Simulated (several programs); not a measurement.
## What each method gives for SnI2 (3R-MoS2 type)

SnI2, 3R-MoS2 type, relaxed with r2SCAN+rVV10 in the unnamed code, was computed with several methods. The symmetry is R3m (No. 160, trigonal); conventional cell a = 4.313 Å, c = 22.296 Å, 39.92 Å³ an atom. Sn has 6 I at 3.21 Å; I has 3 Sn at 3.21 Å. (Calculated; spin-unpolarised; the phase may be known or hypothetical.)

```yaml
crystal:
  lattice:
    - [2.15671, 1.24518, 7.43193]
    - [-2.15671, 1.24518, 7.43193]
    - [0.00000, -2.49036, 7.43193]
  atoms:
    - { symbol: Sn, position: [0.00000, 0.00000, 0.00000] }
    - { symbol: I, position: [0.42433, 0.42433, 0.42433] }
    - { symbol: I, position: [0.24234, 0.24234, 0.24234] }
```

Gaps and times are for a single point on this cell; volume and bulk modulus come from each method's own relaxation or energy curve at fixed shape, which is too stiff where a cell has free coordinates or axes. Times are rough, from shared hosts (AMD EPYC 9R14; Arm Neoverse V1). A double dagger marks a value from a curve with shape and coordinates held. PM6 (MOPAC), PM7 (MOPAC), GFN1-xTB (tblite), GFN2-xTB (tblite) treat a cluster of cells at its zone centre, which samples few k points: where these miss a band edge, the gap comes out too large for that reason alone. Gaps from k meshes are read at a limited set of points (mesh, symmetry points, PBE's band edges), so each method's own least gap may be somewhat smaller. xTB and the PM methods were fitted mostly to molecules, and can miss a solid's gap by electronvolts. Minimal bases can be far off for gaps. Times of the plane-wave ladder aren't listed, since it ran on unlike processors and cards. Curves at held shape can't give the bulk modulus of a layered or molecular crystal, so none is listed. GLLB-SC's gap includes the derivative discontinuity. G0W0 is at finite bands, cutoff and mesh. d marks a direct gap, i an indirect one (no mark: not told apart), a dash a value that wasn't computed or didn't pass its checks.

```csv
method,kind,gap (eV),own volume (Å³/atom),bulk modulus (GPa),atoms computed,processor time
light PBE (260 eV and a coarse mesh),light plane-wave,1.71 i,–,–,3,1.8 s
PBE/single zeta (GPAW),small basis,1.77 i,–,–,3,–
GFN1-xTB (tblite),tight binding,3.39,–,–,cluster,–
PM7 (MOPAC),semi-empirical,6.64,36.82‡,–,cluster,–
PM6 (MOPAC),semi-empirical,5.19,–,–,cluster,–
PBE,semilocal,1.69 i,–,–,3,–
PBE/SZV (CP2K),small basis,1.90 i,–,–,3,–
GFN2-xTB (tblite),tight binding,3.56,39.40‡,–,cluster,–
r2SCAN,semilocal,1.81 i,–,–,3,–
PBE/DZVP (CP2K),small basis,1.68 i,42.44‡,–,3,–
GLLB-SC (GPAW),model potential,2.68,–,–,3,–
G0W0@PBE (140 eV screening cutoff),many-body,2.39,–,–,3,–
```

Against r2SCAN (1.81 eV) and with closed or daggered gaps left aside, the nearest gap at the points sampled is that of PBE/single zeta (GPAW) (-0.04 eV) and the farthest that of PM7 (MOPAC) (+4.83 eV). r2SCAN is only a yardstick of convenience: semilocal gaps usually lie below measured ones, which GLLB-SC and hybrids aim to mend.

No spin-orbit coupling is included; it can move band edges with weight on the heavy atoms by tenths of an eV.
